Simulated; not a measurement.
**Two states of NiF$_{2}$**

```
Ni F
1.0
     4.65914    0.00000    0.00000
     0.00000    4.65914    0.00000
     0.00000    0.00000    3.06270
Ni F
2 4
Cartesian
  0.0000 0.0000 0.0000
  2.3296 2.3296 1.5313
  1.4164 1.4164 0.0000
  3.2428 3.2428 0.0000
  3.7460 0.9132 1.5313
  0.9132 3.7460 1.5313
```

The numbers come from plane-wave PAW DFT: PBE, with U_eff = 2.11 eV on Ni d (all-electron-ortho-atomic projectors), 420 eV, 5×5×8 Γ-centred k points, fermi-dirac occupations (width 0.0328 eV). Nothing was relaxed.

State A: Ni1 up, Ni2 up (collinear spin). State B: Ni1 up, Ni2 down (collinear spin).

Task: Which state is lower, and how do they differ?

Result: State B is lower by 14.1 meV an atom at zero smearing.

```tsv
state	free energy (meV/atom)	largest moment in a small sphere (μB)	net moment (μB/cell)	gap on mesh (eV)	pressure (GPa)	largest force (eV/Å)
A	14.1	1.71	4.00	2.26	6.3	0.09
B	0.0	1.67	0.00	2.88	5.8	0.12
```

Origin: a known structure type with other elements, at an estimated volume, so it need not be a known compound. Caveats: gaps of Fe, Co and Ni magnets come out low on these datasets; an odd or shifted mesh can miss the band edges, so this level's true gap may be smaller.

Time and hardware: of two timed runs behind this (inputs of 6 atoms), the shorter took 73 s of wall time and the longer 82 s, on one thread (processor not recorded). The program was a development build.
